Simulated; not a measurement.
Elements on the sites of an ideal bcc lattice, at a guessed lattice constant:

```yaml
crystal:
  lattice:
    - [6.35291, 0.00000, 0.00000]
    - [0.00000, 6.35291, 0.00000]
    - [0.00000, 0.00000, 6.35291]
  atoms:
    - { symbol: Cr, position: [0.00000, 0.50000, 0.50000] }
    - { symbol: Cr, position: [0.25000, 0.75000, 0.25000] }
    - { symbol: Cr, position: [0.50000, 0.50000, 0.50000] }
    - { symbol: Cr, position: [0.75000, 0.75000, 0.75000] }
    - { symbol: Pd, position: [0.50000, 0.50000, 0.00000] }
    - { symbol: Pd, position: [0.50000, 0.00000, 0.50000] }
    - { symbol: Pd, position: [0.75000, 0.25000, 0.75000] }
    - { symbol: Pd, position: [0.25000, 0.75000, 0.75000] }
    - { symbol: Hf, position: [0.00000, 0.00000, 0.00000] }
    - { symbol: Hf, position: [0.00000, 0.00000, 0.50000] }
    - { symbol: Hf, position: [0.25000, 0.25000, 0.25000] }
    - { symbol: Hf, position: [0.25000, 0.25000, 0.75000] }
    - { symbol: Ir, position: [0.50000, 0.00000, 0.00000] }
    - { symbol: Ir, position: [0.00000, 0.50000, 0.00000] }
    - { symbol: Ir, position: [0.75000, 0.25000, 0.25000] }
    - { symbol: Ir, position: [0.75000, 0.75000, 0.25000] }
```

Cell and atoms were relaxed without symmetry on coarser meshes and computed once more. These are results of DFT PBE, scalar-relativistic, plane waves, PAW, not measurements.

Plane waves to 420 eV, a k mesh through Γ of 7×6×4 on the computed 16-atom cell and Gaussian smearing (0.10 eV); collinear spin from starting moments 2.82 2.86 -2.89 -3.33 0 0 0 0 0 0 0 0 0 0 0 0 μB.

The relaxation ran on 2×2×2 (shifted) and then 4×4×3 k points with a smearing of 0.1 eV, from sites shaken by 0.02 Å.

Q: What does the relaxation give?

A: A volume of 16.29 Å³/atom and no gap on the mesh. It lies 0.38 eV/atom below the elements' standard states (static lattices, no corrections for gases). The atoms leave their sites by 0.36 Å (root mean square) and 0.55 Å at most, and the cell stretches by up to 37.1 % at fixed volume, so the lattice hasn't survived. One magnetic start was tried.

```xyz
16
Lattice="5.3643 0.7681 0.1679 0.7825 5.7069 0.3289 0.1749 0.3122 8.7042" Properties=species:S:1:pos:R:3 pbc="T T T"
Cr    0.5134    2.9255    4.4672
Cr    2.1371    4.2819    2.3386
Cr    2.9830    3.5814    4.5208
Cr    4.7152    4.7358    6.8034
Pd    3.2928    3.2898    8.8005
Pd    2.5872    0.7807    4.6533
Pd    4.4249    1.9872    6.5314
Pd    1.9363    4.8624    6.8838
Hf    5.0565    0.9370    0.3928
Hf    6.1461    6.4835    4.6541
Hf    1.9679    1.4967    2.0653
Hf    1.7019    2.0667    6.9550
Ir    3.5214    5.9495    8.9768
Ir    5.6954    3.8466    0.5107
Ir    4.4677    2.5504    2.5706
Ir    4.7417    5.2297    2.7729
```

Spin-orbit coupling is left out, which matters for the bands of heavy elements.

Cost: 2 runs of about 34 core-minutes in all (earlier runs that led there not counted), on AMD EPYC 9R45 (Zen 5) (shared hosts).